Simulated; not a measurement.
# CsCl: a single-point run

Wanted: a converged single-point run for CsCl, and a check of what comes out. The structure is shown as the input types it. The cell is built on a prototype (NiAs type) and needn't be the phase found in nature.

Program: an electronic-structure code. Level of theory: density functional or hybrid calculation with the settings of its input, plane waves (as first typed). These are calculated values, not measurements.

2 further runs of the same task are left out: 2 that didn't finish.

## (1) The system as given

The structure is hexagonal, space group P6_3/mmc (No. 194). Conventional cell: a = 4.817 Å, b = 4.817 Å, c = 8.514 Å, α = 90.00°, β = 90.00°, γ = 120.00°. Cs (site symmetry -3m) has 6 Cl at 3.50 Å as nearest neighbours. Around Cl (site symmetry -6m2) lie 6 Cs at 3.50 Å.

Structure file:

```xyz
4
Lattice="4.8169 0.0000 0.0000 -2.4084 4.1715 0.0000 0.0000 0.0000 8.5136" Properties=species:S:1:pos:R:3 pbc="T T T"
Cs    0.0000    0.0000    0.0000
Cs    0.0000    0.0000    4.2568
Cl    0.0000    2.7810    2.1284
Cl    2.4084    1.3905    6.3852
```

## (2) The run

File input.yaml:

```yaml
crystal:
  lattice:
    - [4.8168567269, 0.0, 0.0]
    - [-2.4084283635, 4.1715202918, 0.0]
    - [0.0, 0.0, 8.5136106111]
  atoms:
    - { symbol: Cs, position: [0.0, 0.0, 0.0] }
    - { symbol: Cs, position: [0.0, 0.0, 0.5] }
    - { symbol: Cl, position: [0.3333333333, 0.6666666667, 0.25] }
    - { symbol: Cl, position: [0.6666666667, 0.3333333333, 0.75] }
kpoints:
  mp_grid: { grid: [6, 6, 2] }
hamiltonian:
  xc: hse06
scf:
  occupations: { method: fixed }
  n_extra_bands: 5
  convergence: { dr2_threshold: 0.01 }
  max_iter: 67
output:
  forces: true
  stress: true
  eigenvalues: true
```

Command:

```
dft run input.yaml --threads 4 --pin off --max-ram 3686MiB --backend cpu --events-out ev --progress --plain --runs-dir out
```

What happens when this is run?

The run converged and reported no error, with warnings (force scf threshold loose, stress exchange threshold loose, stress scf threshold loose). Its log warns: «scf.convergence.dr2_threshold = 1e-2 eV is looser than this run's default, which is 1e-7 eV or tighter. The error in the forces grows as the threshold's square root ...»

The threshold asked is loose, but the program put off the close and ended at dr2 = 1.3e-9, so little accuracy was lost here.

To check: delete scf.convergence.dr2_threshold (the default then holds).

Of two timed runs behind this (inputs of 4 atoms), the shorter took 29 s of wall time and the longer 31 s, on 4 threads of Arm Neoverse V2. For example: HSE06 single point, 31 s. The hosts were shared with other jobs. The program was a development build.
